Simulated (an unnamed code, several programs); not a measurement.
Al2GaN3 as one 6-atom ordering (I4/mmm) on the rocksalt lattice, relaxed with r2SCAN in the unnamed code (plane waves, PAW): it is tetragonal, I4/mmm (No. 139); conventional cell a = 2.900 Å, c = 12.322 Å, 8.63 Å³ an atom. Around Al lie 6 N at 2.01–2.07 Å; around N lie 5 Al at 2.01–2.05 Å and 1 Ga at 2.09 Å; around N lie 4 Ga at 2.05 Å and 2 Al at 2.07 Å; around Ga lie 6 N at 2.05–2.09 Å. The cell was then scaled with its shape and fractional coordinates held, which makes it stiffer than a relaxed compression. Note: simulated data, non-magnetic, for a generated structure that need not be the stable one.

```
V (Å³/atom)  E (meV/atom)
      8.117         28.70
      8.376          6.80
      8.635          0.00
      9.153         23.41
```

Task: Pass a cubic E = c₀ + c₁u + c₂u² + c₃u³, with u = V − 8.570 Å³, through these points.

Result: c₀ = 0.40, c₁ = -12.647, c₂ = 100.980, c₃ = -19.8813 (meV and Å³).

Task: Where is the minimum, and what bulk modulus follows?

Result: dE/du = 0 at u = +0.064, so V₀ = 8.63 Å³. B = V₀ d²E/dV² = 8.63 × (2c₂ + 6c₃u) = 8.63 × 194.346 = 1678 meV/Å³, and 1 meV/Å³ is 0.16022 GPa: 269 GPa. A third-order Birch-Murnaghan fit to all five points gives 8.63 Å³ and 266 GPa.

Task: Predict the energy and the pressure at the withheld volume, 8.894 Å³.

Result: With u = +0.324: E ≈ 6.23 meV and P = −dE/dV ≈ -7.45 GPa. The run gives 6.15 meV and, from its stress, -7.42 GPa.

Time and hardware: 5 of the runs behind this (r2SCAN single point; inputs of 6 atoms) needed 9.1 to 9.9 s of wall time each (median 9.5 s), on 2 threads of Arm Neoverse V2. Launch command: `dft run input.yaml --threads 2 --pin off --max-ram 3686MiB --backend cpu --events-out ev --progress --plain --runs-dir out`. The hosts were shared, so the times are rough. The unnamed code was a development build.
